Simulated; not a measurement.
All numbers below come from DFT PBE, scalar-relativistic, plane waves, PAW. All cells share a 420 eV cutoff and Γ-centred k meshes spaced about 0.3 Å⁻¹ or finer (0.25 for metals, 2π included). No spin polarisation.

Relaxed structures of AlGa₃N₂, with energies over the first row. Coordination counts N atoms around Al and Ga (those within 1.25 times the shortest such distance or 1.15 times the sum of covalent radii; a plus sign parts nearer from farther groups; the shortest distance is added where it is long for a bond; a slash parts the counts of unlike sites).

| # | form | sites | V (Å³/atom) | coordination | ΔE (meV/atom) |
| --- | --- | --- | --- | --- | --- |
| 1 | P3m1 | Al 1b; Ga 1a, 1c, 1a; N 1b, 1c | 14.0 | Al 4, Ga 1/3/3+3 from 3.7 Å | 0 |
| 2 | P-3m1 | Al 1a; Ga 2d, 1b; N 2d | 13.8 | Al 6, Ga 1/6 from 4.2 Å | 342 |

A further structure, relaxed alike:

```cif
data_structure
_symmetry_space_group_name_H-M 'P 1'
_symmetry_Int_Tables_number 1
_cell_length_a 4.8164
_cell_length_b 3.2145
_cell_length_c 5.8386
_cell_angle_alpha 90.000
_cell_angle_beta 90.140
_cell_angle_gamma 90.000
_cell_volume 90.39
loop_
_atom_site_label
_atom_site_type_symbol
_atom_site_fract_x
_atom_site_fract_y
_atom_site_fract_z
_atom_site_occupancy
Al1 Al 0.25104 0.50000 0.26193 1
Ga1 Ga 0.91826 0.00000 0.93024 1
Ga2 Ga 0.40968 0.50000 0.68677 1
Ga3 Ga 0.75385 0.00000 0.35846 1
N1 N 0.14839 0.50000 0.94412 1
N2 N 0.64378 0.00000 0.69348 1
```

Problem. Where does it fall in the ranking, and at what energy?

Solution. It is the highest, 387 meV/atom above row 1, with space group Pm (No. 6) and 15.1 Å³/atom. Counting N atoms around Al and Ga, this cell has Al 1, Ga 1/3 and row 1 has Al 4, Ga 1/3/3+3 from 3.7 Å. Al is surrounded by 1 N at 1.92 Å and 1 Ga at 2.59 Å; around Ga on its first site lie 3 N at 1.91–1.95 Å and 1 Ga at 2.62 Å; Ga on its second site has 3 N at 1.96 Å and 1 Al at 2.59 Å; N on its first site has 1 Al at 1.92 Å and 3 Ga at 1.95–1.96 Å; 2 more sites not described.

Trial moments fell under 0.15 μB along the way in P3m1, P-3m1 and Pm; another start might hold them. Row 1 has imaginary phonons (to 87i cm⁻¹), so it is a saddle point at this level. Other cells relaxed within their symmetry can be saddle points.

Wall-clock times, where recorded: PBE single point (6 runs, 6 atoms), 9.2 to 67 s each on one thread; PBE cell relaxation (3 runs, 6 atoms), 2.1 to 12 min each on one thread; PBE phonon run, 18 min on 3 threads. They ran on Intel Xeon at 2.7 GHz. Launch command of the longest: `dft run input.yaml --threads 3 --pin off --max-ram 7680MiB --backend cpu --events-out ev --progress --plain --runs-dir out`. Each time covers all that its run computed. The hosts were shared, so the times are rough. The program was a development build.
